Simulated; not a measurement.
## Calculated ¹¹⁹Sn Mössbauer parameters for Sn2S3

Cell: an entry of the Crystallography Open Database (COD), its atoms then relaxed with PBE in this cell.

Space group Pnma (No. 62); a = 8.8640, b = 3.7470, c = 14.0200 Å.

```
site  Wyckoff  site symmetry       x       y       z
 Sn1       4c            .m.  0.1663  0.2500  0.9478
 Sn5       4c            .m.  0.4902  0.7500  0.8303
  S9       4c            .m.  0.2891  0.2500  0.7857
 S13       4c            .m.  0.9806  0.7500  0.8919
 S17       4c            .m.  0.3426  0.7500  0.0059
```

One atom of each set is listed.

Computed with an electronic-structure code: DFT, r2SCAN, plane waves and PAW, scalar-relativistic, 500 eV cutoff, Γ-centred 4×9×3 k-points, Fermi–Dirac smearing 0.02 eV.

Isomer shifts (against SnO₂) follow from the electron density at the nucleus, δ = α(ρ − ρ₀), with α = 0.093 mm s⁻¹ a₀³ and ρ₀ = 183072.84 a₀⁻³ from a line fitted to 8 measured compounds at this level of theory (rms miss 0.14 mm/s). ΔE_Q = ½eQV_zz(1 + η²/3)^½ with Q = -0.132 b for the 23.9 keV state.

Task: What would the ¹¹⁹Sn spectrum's parameters be?

Result: 

```csv
site,atoms,first shell,ρ − ρ₀ (a₀⁻³),δ (mm/s),ΔE_Q (mm/s),η
Sn1,4,6 S at 2.52–2.61 Å,12.2,1.13,0.25,0.72
Sn5,4,3 S at 2.66–2.79 Å; also 3 S at 3.12–3.31 Å,38.3,3.55,1.20,0.69
```

The shift of Sn1 is between ionic Sn(IV) and covalent tin. The shift of Sn5 is typical of Sn(II), and the large splitting points to a stereochemically active lone pair.

The largest force is 0.3 eV/Å, so the atoms aren't at the calculated equilibrium and relaxing them would move these values. Without spin–orbit coupling (the program notes it for Sn) the gradients can shift by some per cent, and by up to a factor of two, as the program warns. With these PAW files V_zz is typically within 2 to 3 % of all-electron values, but misses above 10 % occur on Sn. Shifts outside the range of the fitted compounds (-0.5 to 3.2 mm/s for Sn) are extrapolations.

Timing: the run behind this (20 atoms in its input) took 86 s on 4 threads of Arm Neoverse V1, with a peak memory of 3.3 GiB. The command was `dft run input.yaml --threads 4 --pin off --max-ram 8192MiB --backend cpu --events-out ev --progress --plain --runs-dir out`. The host was shared, and the program was a development build.
